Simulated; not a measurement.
**Pressure against volume in ZrC**

The cell was reached from a generator's guess, though it ends in a space group that the part of the Crystallography Open Database at hand lists for this formula.

Computed with DFT PBE, scalar-relativistic, plane waves, PAW. Plane waves to 420 eV, a 16×16×16 mesh through Γ for the 2-atom cell and 0.10 eV Gaussian smearing; no spin polarisation.

```
Zr C
1.0
     0.00000    2.35430    2.35430
     2.35430    0.00000    2.35430
     2.35430    2.35430    0.00000
Zr C
1 1
Direct
  0.50000 0.50000 0.50000
  0.00000 0.00000 0.00000
```

The cell was set to several volumes, with shape and atoms relaxed at each where symmetry leaves them free. Pressure is positive in compression, and energies count from the lowest row. No row has a gap on its mesh.

| row | V (Å³/atom) | P (GPa) | ΔE (meV/atom) |
| --- | --- | --- | --- |
| 1 | 11.483 | 36.74 | 161.1 |
| 2 | 11.875 | ? | ? |
| 3 | 12.266 | 15.58 | 36.0 |
| 4 | 12.658 | 7.20 | 8.5 |
| 5 | 13.049 | 0.00 | 0.0 |
| 6 | 13.441 | -6.18 | 7.8 |
| 7 | 13.832 | -11.49 | 29.5 |
| 8 | 14.354 | -17.42 | 77.0 |

Question: Find B = −V·ΔP/ΔV from rows 4 and 6 and from rows 1 and 3, and from the two its slope B′ and its value B0 at zero pressure.

Answer: Rows 4 and 6 give −(12.658 + 13.441)/2 × (-6.18 − (7.20))/(13.441 − 12.658) = 223.0 GPa at a mean pressure of 0.51 GPa. Rows 1 and 3 give −(11.483 + 12.266)/2 × (15.58 − (36.74))/(12.266 − 11.483) = 320.9 GPa at a mean pressure of 26.16 GPa. So B′ = (320.9 − 223.0)/(26.16 − (0.51)) = 3.82 and B0 = 223.0 − 3.82 × (0.51) = 221.1 GPa. A third-order Birch–Murnaghan fit to all the energies gives B0 = 221.9 GPa and B′ = 4.1.

Question: Estimate the pressure and energy of row 2.

Answer: From row 5, V0 = 13.049 × (1 + (0.00)/221.1) = 13.049 Å³/atom. Murnaghan's form P = (B0/B′)·[(V0/V)^B′ − 1] gives (221.1/3.82) × [(13.049/11.875)^3.82 − 1] = 25.09 GPa; the computed pressure is 25.35 GPa, so the estimate is off by -0.26 GPa. The work of compression from row 3, with the mean of the two pressures, gives ΔE = 36.0 + (25.09 + 15.58)/2 × (12.266 − 11.875)/160.2 × 1000 = 85.6 meV/atom (1 eV/Å³ = 160.2 GPa); the computed value is 85.7 meV/atom.

All volumes keep the k mesh of the relaxed cell. A later test with randomly moved atoms came back to the same energy, though modes that don't fit the test's cell weren't probed.

Wall times, where recorded: PBE single point (7 runs, 2 atoms), 2.9 to 4.1 s each; PBE cell relaxation (2 runs, 2 to 8 atoms), 14 to 41 s each. They ran on one thread of Arm Neoverse V1. Launch command: `dft run input.yaml --threads 1 --pin off --max-ram 2560MiB --backend cpu --events-out ev --progress --plain --runs-dir out`. The times give a sense of scale, and aren't a controlled comparison. The hosts were shared, so the times are rough. The program was a development build.
